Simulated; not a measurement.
Theory: DFT PBE, scalar-relativistic, plane waves, PAW. All cells share a 420 eV cutoff and Γ-centred k meshes spaced at most about 0.3 Å⁻¹ (about 0.25 or finer for metals, 2π included). No spin polarisation.

Temperature and zero-point effects are left out.

Two relaxed structures of GeSb4Se:

A.

```cif
data_structure
_symmetry_space_group_name_H-M 'P-6m2'
_symmetry_Int_Tables_number 187
_cell_length_a 6.0365
_cell_length_b 6.0365
_cell_length_c 5.4700
_cell_angle_alpha 90.000
_cell_angle_beta 90.000
_cell_angle_gamma 120.000
_cell_volume 172.62
loop_
_atom_site_label
_atom_site_type_symbol
_atom_site_symmetry_multiplicity
_atom_site_Wyckoff_symbol
_atom_site_fract_x
_atom_site_fract_y
_atom_site_fract_z
_atom_site_occupancy
Ge1 Ge 1 e 0.66667 0.33333 0.00000 1
Sb1 Sb 1 c 0.33333 0.66667 0.00000 1
Sb2 Sb 3 k 0.16383 0.32765 0.50000 1
Se1 Se 1 a 0.00000 0.00000 0.00000 1
```

B.

```cif
data_structure
_symmetry_space_group_name_H-M 'P-6m2'
_symmetry_Int_Tables_number 187
_cell_length_a 5.9697
_cell_length_b 5.9697
_cell_length_c 5.4915
_cell_angle_alpha 90.000
_cell_angle_beta 90.000
_cell_angle_gamma 120.000
_cell_volume 169.49
loop_
_atom_site_label
_atom_site_type_symbol
_atom_site_symmetry_multiplicity
_atom_site_Wyckoff_symbol
_atom_site_fract_x
_atom_site_fract_y
_atom_site_fract_z
_atom_site_occupancy
Ge1 Ge 1 a 0.00000 0.00000 0.00000 1
Sb1 Sb 1 c 0.33333 0.66667 0.00000 1
Sb2 Sb 3 k 0.67451 0.83726 0.50000 1
Se1 Se 1 e 0.66667 0.33333 0.00000 1
```

Question: Which arrangement of the elements on these sites is preferred, and by what margin?

Answer: B is lower, by 117 meV/atom. The two share one framework of sites and differ in which element sits where. A has space group P-6m2 (No. 187), 28.8 Å³/atom and no gap on its mesh; B has space group P-6m2 (No. 187), 28.2 Å³/atom and no gap. The shortest distance is 2.97 Å (Sb–Sb) in A and 2.91 Å (Sb–Sb) in B. A and B both hold Sb–Sb nets. Even the lower one lies +0.40 eV/atom against the reference forms of the elements (uncorrected), so neither is stable at this level. In A, Ge has 3 Sb at 3.49 Å and 3 Se at 3.49 Å; Sb on a site of symmetry -6m2 is surrounded by 6 Sb at 3.26 Å, 3 Ge at 3.49 Å and 3 Se at 3.49 Å; around Se lie 6 Sb at 3.23 Å, 3 Ge at 3.49 Å and 3 Sb at 3.49 Å; 1 more site not described. In B, around Ge lie 6 Sb at 3.22 Å, 3 Sb at 3.45 Å and 3 Se at 3.45 Å; Sb on a site of symmetry -6m2 is surrounded by 6 Sb at 3.26 Å, 3 Ge at 3.45 Å and 3 Se at 3.45 Å; around Se lie 3 Ge at 3.45 Å, 3 Sb at 3.45 Å and 12 Sb at 4.06 Å; 1 more site not described. Both come from invented guesses. The lowest form computed isn't among them: it has space group P6/mmm (No. 191), 25.5 Å³/atom and lies 160 meV/atom below the best shown.

Spin–orbit coupling, which can matter for Sb, is left out.
